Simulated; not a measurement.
# ScGa₂AsP₂: competing structures

Method: DFT PBE, scalar-relativistic, plane waves, PAW. Settings: cutoff 420 eV, Γ-centred meshes spaced at most about 0.3 Å⁻¹, and about 0.25 Å⁻¹ or finer for metals (2π included), Gaussian smearing. No spin polarisation.

The zero of energy is the elements' standard structures at the same level; no fitted shifts are applied. The references include black phosphorus.

These are static total energies at zero pressure. The comparison covers the computed candidates alone. The reference forms of As and P are held partly by dispersion forces, which this level lacks.

Invented guesses were relaxed alike, and ends that match in structure were merged. ΔE counts from the first row. Coordination counts As or P atoms around Ga and Sc (for each partner element, those within 1.25 times its shortest distance or 1.15 times the sum of covalent radii, where it is the nearest in units of that sum or under 1.3; a plus sign parts groups by distance over the sum of covalent radii; the shortest distance is added where it exceeds 1.18 times the sum of covalent radii; a slash parts the counts of unlike sites). The ends were matched against large subsets of the Crystallography Open Database and the Materials Project, so a missing match doesn't prove that a structure is unreported.

```tsv
#	reached from	type and space group	atoms	Å³/atom	coordination	ΔE (meV/atom)	gap on mesh (eV)	in databases
1	Zr2SiTe2As type (P-4m2)	P-4m2 (No. 115)	6	18.0	Sc 4+4, Ga 5	0	0.00	no match
2	random cell	P4/mmm (No. 123)	6	22.5	Sc 6, Ga 4 from 2.9 Å	352	0.00	no match
3	PrSi2Mo2C type (P4/mmm)	P4/mmm (No. 123)	6	21.0	Sc 2, Ga 2+4	379	0.00	no match
4	LaAl2BRu2 type (P4/mmm)	P4/mmm (No. 123)	6	21.1	Sc 2+8, Ga 4 from 2.8 Å	460	0.00	no match
5	random cell	P4/mmm (No. 123)	6	21.7	Sc 8 from 3.6 Å, Ga 2/4	621	0.00	no match
6	random cell	P6/mmm (No. 191)	6	31.6	Sc 6, Ga 1	696	0.00	no match
7	random cell	P6/mmm (No. 191)	6	32.9	Sc 2, Ga 3	986	0.00	no match
```

The lowest: Space group P-4m2 (No. 115), tetragonal, a = 3.745 Å, c = 7.720 Å. Around Sc lie 4 As at 2.65 Å and 4 P at 3.03 Å; Ga has 5 P at 2.59–2.67 Å; P is surrounded by 5 Ga at 2.59–2.67 Å, 2 As at 3.03 Å and 2 Sc at 3.03 Å; As has 4 Sc at 2.65 Å and 4 P at 3.03 Å. Its energy over the elements is −0.31 eV/atom. Whether it is stable depends on the other phases of the system, which aren't compared here. An observed structure of this formula, if there is one, may be missing.

```cif
data_structure
_symmetry_space_group_name_H-M 'P-4m2'
_symmetry_Int_Tables_number 115
_cell_length_a 3.7448
_cell_length_b 3.7448
_cell_length_c 7.7197
_cell_angle_alpha 90.000
_cell_angle_beta 90.000
_cell_angle_gamma 90.000
_cell_volume 108.26
loop_
_atom_site_label
_atom_site_type_symbol
_atom_site_symmetry_multiplicity
_atom_site_Wyckoff_symbol
_atom_site_fract_x
_atom_site_fract_y
_atom_site_fract_z
_atom_site_occupancy
Sc1 Sc 1 b 0.50000 0.50000 0.00000 1
Ga1 Ga 2 g 0.50000 0.00000 0.64467 1
P1 P 2 g 0.50000 0.00000 0.30879 1
As1 As 1 a 0.00000 0.00000 0.00000 1
```

The second: Space group P4/mmm (No. 123), tetragonal, a = 5.060 Å, c = 5.266 Å. Around Sc lie 4 P at 2.53 Å and 2 As at 2.63 Å; Ga has 2 Ga at 2.59–2.67 Å and 4 P at 2.86 Å; P is surrounded by 2 Sc at 2.53 Å and 4 Ga at 2.86 Å; around As lie 2 Sc at 2.63 Å. Counting As or P atoms around Ga and Sc, the first has Sc 4+4, Ga 5 and the second has Sc 6, Ga 4 from 2.9 Å. Cells relaxed within their symmetry can be saddle points. Some structure types and database cells were kept out of the candidates from the start, so a known form may be missing.
